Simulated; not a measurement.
**How settings move the G0W0 gap of BaO (CsCl type)**

BaO, CsCl type, relaxed with r2SCAN; one-shot G0W0 without spin-orbit coupling. No spin polarisation and no zero-point or thermal motion; the cell was built from a prototype and may be hypothetical.

```cif
data_structure
_symmetry_space_group_name_H-M 'P 1'
_symmetry_Int_Tables_number 1
_cell_length_a 3.3189
_cell_length_b 3.3189
_cell_length_c 3.3189
_cell_angle_alpha 90.000
_cell_angle_beta 90.000
_cell_angle_gamma 90.000
_cell_volume 36.56
loop_
_atom_site_label
_atom_site_type_symbol
_atom_site_fract_x
_atom_site_fract_y
_atom_site_fract_z
_atom_site_occupancy
Ba1 Ba 0.00000 0.00000 0.00000 1
O1 O 0.50000 0.50000 0.50000 1
```

Gaps are read over the mesh points alone. G0W0 here is at a finite number of bands, screening cutoff and k mesh, not at the basis limit.
```csv
start,potentials,frequency model,mesh,empty bands,screening cutoff (eV),Kohn-Sham gap (eV),G0W0 gap (eV),rough cost
PBE,PAW,contour deformation,4×4×4,59,80,1.86,2.78,6 core-seconds
PBE,PAW,contour deformation,4×4×4,137,140,1.86,2.87,18 core-seconds
PBE,PAW,contour deformation,4×4×4,252,210,1.86,2.97,60 core-seconds
HSE06,PAW,contour deformation,4×4×4,137,140,3.17,3.44,60 core-seconds
LDA,PAW,contour deformation,4×4×4,137,140,1.77,3.00,18 core-seconds
r2SCAN,PAW,contour deformation,4×4×4,137,140,2.27,3.01,21 core-seconds
PBE,PAW,Godby-Needs pole,4×4×4,137,140,1.86,2.83,22 core-seconds
PBE,PAW,contour deformation,6×6×6,59,80,1.86,2.81,29 core-seconds
PBE,norm-conserving,contour deformation,4×4×4,137,140,1.86,2.88,40 core-seconds
```

G0W0 moves the gap on the mesh from 1.86 eV (PBE) to 2.97 eV (direct at Γ). Renormalisation factors Z lie between 0.72 and 0.82.

Raising bands and cutoff together moves the gap by +0.09 eV (80 to 140 eV), then +0.10 eV (140 to 210 eV); the last step is still large, so the basis limit isn't reached. Starting from HSE06 (3.17 eV against PBE's 1.86 eV) gives 3.44 eV, +0.57 eV from G0W0@PBE at the same screening cutoff. Starting from LDA (1.77 eV against PBE's 1.86 eV) gives 3.00 eV, +0.13 eV from G0W0@PBE at the same screening cutoff. Starting from r2SCAN (2.27 eV against PBE's 1.86 eV) gives 3.01 eV, +0.14 eV from G0W0@PBE at the same screening cutoff. The Godby-Needs plasmon pole differs from contour deformation by -0.04 eV. A 6×6×6 mesh in place of 4×4×4 changes the opening over PBE by +0.03 eV (the gap on the mesh by +0.03 eV). Norm-conserving potentials (wave cutoff 1240 eV against 420 eV) shift the quasiparticle gap by +0.01 eV and the PBE gap by 0.00 eV. r2SCAN runs take a wave cutoff of 500 eV.

Hardware used for the timed runs behind this: 2 threads of Arm Neoverse V1. The hosts were shared with other jobs. The program was a development build.
